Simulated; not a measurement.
Fe$_{3}$Co: zone-centre modes

Theory: DFT PBE, scalar-relativistic, plane waves, PAW. Cutoff 420 eV, 20×20×6 k-points (Γ-centred), Gaussian smearing of 0.20 eV. Collinear spin, site moments 2.5, 2.4, 2.5, 1.9 μB. Phonons by linear response, acoustic sum rule imposed.

Relaxed structure:
```yaml
crystal:
  lattice:
    - [1.41862, -2.01527, 0.00000]
    - [1.41862, 2.01527, 0.00000]
    - [0.00000, 0.00000, 8.05490]
  atoms:
    - { symbol: Fe, position: [0.50000, 0.50000, 0.75179] }
    - { symbol: Fe, position: [0.00000, 0.00000, 0.50000] }
    - { symbol: Fe, position: [0.50000, 0.50000, 0.24821] }
    - { symbol: Co, position: [0.00000, 0.00000, 0.00000] }
```

It was reached by relaxing an invented guess, and it needn't be the stable form of this composition. In a metal, frequencies depend on the k mesh and the smearing, soft modes most.

Optical modes at Γ:
```csv
frequency (meV),degeneracy
13.6,1
13.7,1
18.2,1
18.4,1
20.7,1
24.5,1
27.9,1
29.1,1
37.9,1
```

All 9 optical modes at Γ are real: no displacement of atoms at fixed cell lowers the energy to second order. Strains and modes at other wave vectors aren't tested by this run.

Run time: the PBE phonon run behind this took 4.5 min on 4 threads of Intel Xeon 6975P-C (Granite Rapids), with a peak memory of 4.6 GiB. Launch command: `dft run input.yaml --threads 4 --pin off --max-ram 8192MiB --backend cpu --events-out ev --progress --plain --runs-dir out`. The host was shared with other jobs. The program was a development build.
